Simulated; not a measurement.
Equation of state of chromium, simple cubic

Computed with DFT, PBEsol, plane waves (420 eV) with PAW, scalar-relativistic. The PAW files were generated under PBE, with cores re-solved for the functional.

The cell is scaled uniformly from the relaxed one, with fractional coordinates and shape fixed. Energies are extrapolated to zero smearing, pressures are those at the given smearing. Magnetic state: spin not included. Spin polarisation is off; a magnetic state may lie lower.

```
V (Å³/atom)  E − E₀ (meV/atom)  P (GPa)
     10.805              144.4    34.95
     11.296               60.4    21.09
     11.787               14.7     9.80
     12.278                0.0     0.60
     12.769               10.8    -6.93
     13.260               42.4   -13.08
     13.751               90.9   -18.10
```

(1) Fit a third-order Birch-Murnaghan equation.

Results:

(1) V₀ = 12.30 Å³/atom, B₀ = 205 GPa, B₀′ = 4.0.

Time and hardware: 7 timed runs behind this (PBEsol equation of state) took 0.49 to 0.94 s of wall time each (median 0.61 s), on 2 threads of Intel Xeon Platinum 8559C (Emerald Rapids). The hosts were shared with other jobs. The program was a development build.
